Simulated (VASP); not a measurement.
Here is a VASP 6.6.1 calculation.

INCAR

```
  PREC = Accurate
  ENCUT = 520
  EDIFF = 1E-6
  ISMEAR = 0
  SIGMA = 0.03
  LREAL = False
  LASPH = True
  NELM = 100
  ALGO = Normal
  ISIF = 2
  LWAVE = False
  LCHARG = False
  GGA = PE
  NBANDS = 66
  KPAR = 4
```

KPOINTS

```
regular mesh
0
Gamma
  6 4 6
```

Contents of POSCAR:

```
AlGaN2
1.0
    5.4934000000      0.0000000000      0.0000000000
    0.0000000000      6.3391900000      0.0000000000
    0.0000000000      0.0000000000      5.1417100000
Al Ga N
4 4 8
Direct
    0.5821570000      0.1251200000      0.0007600000
    0.0821570000      0.3748800000      0.0007600000
    0.9178430000      0.6251200000      0.5007600000
    0.4178430000      0.8748800000      0.5007600000
    0.5851150000      0.6247220000      0.0010480000
    0.4148850000      0.3752780000      0.5010480000
    0.9148850000      0.1247220000      0.5010480000
    0.0851150000      0.8752780000      0.0010480000
    0.9112350000      0.1311620000      0.8864110000
    0.4225220000      0.8809820000      0.8717550000
    0.4112350000      0.3688380000      0.8864110000
    0.9225220000      0.6190180000      0.8717550000
    0.5887650000      0.6311620000      0.3864110000
    0.0774780000      0.3809820000      0.3717550000
    0.0887650000      0.8688380000      0.3864110000
    0.5774780000      0.1190180000      0.3717550000
```

KPOINTS_OPT

```
path GXSYGZURTZ,YT,UX,SR
10
line-mode
reciprocal
 0.0000000000  0.0000000000  0.0000000000  G
 0.0000000000  0.0000000000  0.5000000000  X

 0.0000000000  0.0000000000  0.5000000000  X
 0.5000000000  0.0000000000  0.5000000000  S

 0.5000000000  0.0000000000  0.5000000000  S
 0.5000000000  0.0000000000  0.0000000000  Y

 0.5000000000  0.0000000000  0.0000000000  Y
 0.0000000000  0.0000000000  0.0000000000  G

 0.0000000000  0.0000000000  0.0000000000  G
 0.0000000000  0.5000000000  0.0000000000  Z

 0.0000000000  0.5000000000  0.0000000000  Z
 0.0000000000  0.5000000000  0.5000000000  U

 0.0000000000  0.5000000000  0.5000000000  U
 0.5000000000  0.5000000000  0.5000000000  R

 0.5000000000  0.5000000000  0.5000000000  R
 0.5000000000  0.5000000000  0.0000000000  T

 0.5000000000  0.5000000000  0.0000000000  T
 0.0000000000  0.5000000000  0.0000000000  Z

 0.5000000000  0.0000000000  0.0000000000  Y
 0.5000000000  0.5000000000  0.0000000000  T

 0.0000000000  0.5000000000  0.5000000000  U
 0.0000000000  0.0000000000  0.5000000000  X

 0.5000000000  0.0000000000  0.5000000000  S
 0.5000000000  0.5000000000  0.5000000000  R
```

Potentials or basis: VASP PAW PBE potentials, release 64 (Al, Ga_d, N).

Command:

```console
$ cat potpaw_PBE.64/Al/POTCAR potpaw_PBE.64/Ga_d/POTCAR potpaw_PBE.64/N/POTCAR > POTCAR
$ mpirun -np 4 vasp_std > vasp.out
```

Question: Estimate the band gap along the path.

Answer: 2.87 eV, direct.

Question: What does it give for the band gap on the k mesh?

Answer: 2.87 eV, direct.

Question: Estimate the largest force.

Answer: 0.005 eV/Å.

Forces in eV/Å, atoms in the order of the input:
```
Al   0.000  0.001 -0.001
Al   0.000 -0.001 -0.001
Al   0.000  0.001 -0.001
Al   0.000 -0.001 -0.001
Ga  -0.003  0.001  0.002
Ga   0.003 -0.001  0.002
Ga   0.003  0.001  0.002
Ga  -0.003 -0.001  0.002
N   -0.001 -0.002 -0.001
N   -0.005  0.001  0.000
N   -0.001  0.002 -0.001
N   -0.005 -0.001  0.000
N    0.001 -0.002 -0.001
N    0.005  0.001  0.000
N    0.001  0.002 -0.001
N    0.005 -0.001  0.000
```

A hybrid or GW would open this gap; PBE tends to underestimate it.

Time and hardware: the PBE band structure behind this (16 atoms in its input) took 8.4 min of wall time on 4 MPI ranks of AMD EPYC 7R13 (Zen 3). The host was shared with other jobs.
